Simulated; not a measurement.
CuCl in the zincblende structure, relaxed with r2SCAN, was run in a PAW code under altered settings. All numbers are computed, without spin polarisation but where a row says otherwise.

```yaml
crystal:
  lattice:
    - [0.00000, 2.67876, 2.67876]
    - [2.67876, 0.00000, 2.67876]
    - [2.67876, 2.67876, 0.00000]
  atoms:
    - { symbol: Cu, position: [0.00000, 0.00000, 0.00000] }
    - { symbol: Cl, position: [0.25000, 0.25000, 0.25000] }
```

The base run's other keys:
```yaml
kpoints:
  mp_grid: { grid: [6, 6, 6] }
hamiltonian:
  xc: pbesol
scf:
  occupations: { method: fixed }
  n_extra_bands: 4
```

It takes 7 iterations with 749 plane waves at 420 eV and 16 k points, and leaves a mean stress of -2.16 GPa. The gap over this mesh is 0.478 eV. It ran on 4 threads of Arm Neoverse N1 (shared host).

Outcomes, with energy and stress as changes against the base:
```tsv
setting	outcome	ΔF (meV/atom)	Δ mean stress (GPa)	gap on the mesh (eV)	iterations	wall time
kpoints.mp_grid.shift: [0.5, 0.5, 0.5]	converged, warned	-0.6	-0.01	0.894	7	1.5 s
scf.eigensolver.kind: dense	converged	0.0	0.00	0.478	6	20 s
scf.n_extra_bands: 0	converged	0.0	0.00	0.478	6	0.96 s
scf.occupations: cold 0.05	converged	0.0	0.00	0.478	7	1.1 s
scf.occupations: fermi_dirac 0.05	converged	0.0	0.00	0.478	7	1.1 s
basis.ecutwfc: 900	converged	-2.1	0.00	0.479	6	1.9 s
basis.xc_grid: 3	converged	0.0	0.00	0.478	7	1.1 s
scf.convergence.dr2_threshold: 0.0001	converged, warned	0.0	0.0	0.478	6	1.1 s
hamiltonian.xc: r2scan (cutoff then 500 eV)	converged	–	+2.15	0.969	7	1.9 s
basis.ecutwfc: 500	converged	-1.7	0.00	0.479	6	1.1 s
scf.occupations: gaussian 0.05	converged	0.0	0.00	0.478	7	1.1 s
hamiltonian.dispersion: d3bj	converged	-242	-2.00	0.478	7	1.1 s
scf.occupations: methfessel_paxton 0.05	converged	0.0	0.00	0.478	7	1.1 s
hamiltonian.xc: b3pw	refused	–	–	–	–	0.03 s
```
A dash marks a value that wasn't obtained or can't be compared. Stress is positive in compression. Its mean hides that meshes of lower symmetry stress the axes unequally. The base took 1.1 s.

- kpoints.mp_grid.shift: [0.5, 0.5, 0.5]. The free energy moves by -0.6 meV an atom, the mean stress by -0.01 GPa and the gap on the mesh by +0.417 eV (to 0.894). The mesh breaks the crystal's symmetry, so the stress, and any force that symmetry no longer fixes, lose it too. The gap changes mostly because other points are sampled; a mesh that misses a band edge overestimates it. Warned: symmetry narrowed by mesh.
- basis.ecutwfc: 900. 2397 plane waves in place of 749. The free energy moves by -2.1 meV an atom, the mean stress by 0.00 GPa and the gap on the mesh by +0.002 eV (to 0.479). The base cutoff was converged to that degree.
- scf.convergence.dr2_threshold: 0.0001. It converges in 6 iterations against the base's 7. Even so loose a threshold leaves the results unchanged here, which can't be counted on. Warned: force scf threshold loose, stress scf threshold loose.
- hamiltonian.xc: r2scan. The cutoff follows the functional, from 420 to 500 eV. The mean stress moves by +2.15 GPa and the gap on the mesh by +0.492 eV (to 0.969). It's another functional on the same cell, so totals aren't comparable.
- hamiltonian.dispersion: d3bj. The free energy moves by -242 meV an atom, the mean stress by -2.00 GPa and the gap on the mesh by 0.000 eV (to 0.478). A pairwise correction adds to energy, forces and stress and leaves the bands alone.
- hamiltonian.xc: b3pw. The input is refused before any iteration. Error: YAML parse error: line 12 column 7: hamiltonian.xc: unknown variant `b3pw`, expected one of […]

Within 1 meV an atom, 0.1 GPa and 0.005 eV of the base stay: scf.eigensolver.kind: dense; scf.n_extra_bands: 0; scf.occupations: cold 0.05; scf.occupations: fermi_dirac 0.05; basis.xc_grid: 3; scf.convergence.dr2_threshold: 0.0001; scf.occupations: gaussian 0.05; scf.occupations: methfessel_paxton 0.05.
